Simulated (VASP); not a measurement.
# Mg: self-consistent run

Mg, P-3m1 (no. 164), 2 atoms in the cell. RPBE; PAW potentials Mg (PBE set).

The cell is changed on purpose: last atom moved by 0.04 Å along z, cell strained by -1.0% along z.

What the run is for: stress.

## Input

INCAR:
```
  ADDGRID = F
  ALGO = Normal
  EDIFF = 1E-8
  ENCUT = 600
  GGA = RP
  GGA_COMPAT = F
  ISIF = 2
  ISMEAR = 2
  LASPH = T
  LCHARG = F
  LREAL = F
  LWAVE = F
  NBANDS = 22
  NELM = 120
  PREC = Accurate
  SIGMA = 0.05
```

KPOINTS:
```
Automatic mesh
0
Gamma
  19 19 10
  0 0 0
```

POSCAR:
```
Mg
1.0
    3.2093000000      0.0000000000      0.0000000000
   -1.6046500000      2.7793353284      0.0000000000
    0.0000000000      0.0000000000      5.1581970000
Mg
2
Direct
    0.6666666700      0.3333333300      0.7500000000
    0.3333333300      0.6666666700      0.2576771000
```

Commands:
```
cat potpaw_PBE.64/Mg/POTCAR > POTCAR
mpirun -np 1 vasp_std > vasp.out
```

## Result

- Pressure (GPa): 0.95
- Gap on the mesh (eV): 0.000
- Fermi level (eV): 2.710

The largest force is 0.113 eV/A.

VASP 6.6.1 took 159 s on 1 core (Intel Xeon 6975P-C (Granite Rapids)), a shared host.
